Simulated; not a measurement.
# GaPS4 (P6_422) at 2 levels of theory

One geometry, relaxed with PBE; plane waves with PAW potentials, scalar-relativistic. No spin polarisation. Gaps are the least over mesh and band path; pressure is positive in compression.

```cif
data_structure
_symmetry_space_group_name_H-M 'P6_422'
_symmetry_Int_Tables_number 181
_cell_length_a 6.4280
_cell_length_b 6.4280
_cell_length_c 14.3533
_cell_angle_alpha 90.000
_cell_angle_beta 90.000
_cell_angle_gamma 120.000
_cell_volume 513.62
loop_
_atom_site_label
_atom_site_type_symbol
_atom_site_symmetry_multiplicity
_atom_site_Wyckoff_symbol
_atom_site_fract_x
_atom_site_fract_y
_atom_site_fract_z
_atom_site_occupancy
Ga1 Ga 3 c 0.00000 0.50000 0.33333 1
P1 P 3 d 0.50000 0.50000 0.16667 1
S1 S 12 k 0.81774 0.66333 0.24500 1
```

| level | cutoff (eV) | k mesh | gap (eV) | pressure (GPa) |
| --- | --- | --- | --- | --- |
| PBE | 420 | 6×6×2 | 0.95 | 0.0 |

Task: What comes out on the same cell with r2SCAN?

Result:
| level | cutoff (eV) | k mesh | gap (eV) | pressure (GPa) |
| --- | --- | --- | --- | --- |
| r2SCAN | 500 | 6×6×2 | 1.30 | -1.7 |

The cell was found from a structure generator's guess, not taken from experiment.

Wall times with 18 atoms in the input, where recorded: PBE cell relaxation, 5.4 min; PBE single point, 14 min; r2SCAN single point, 21 min. They ran on one thread of Arm Neoverse V1. The times give a sense of scale, and aren't a controlled comparison. The hosts were shared, and the program was a development build.
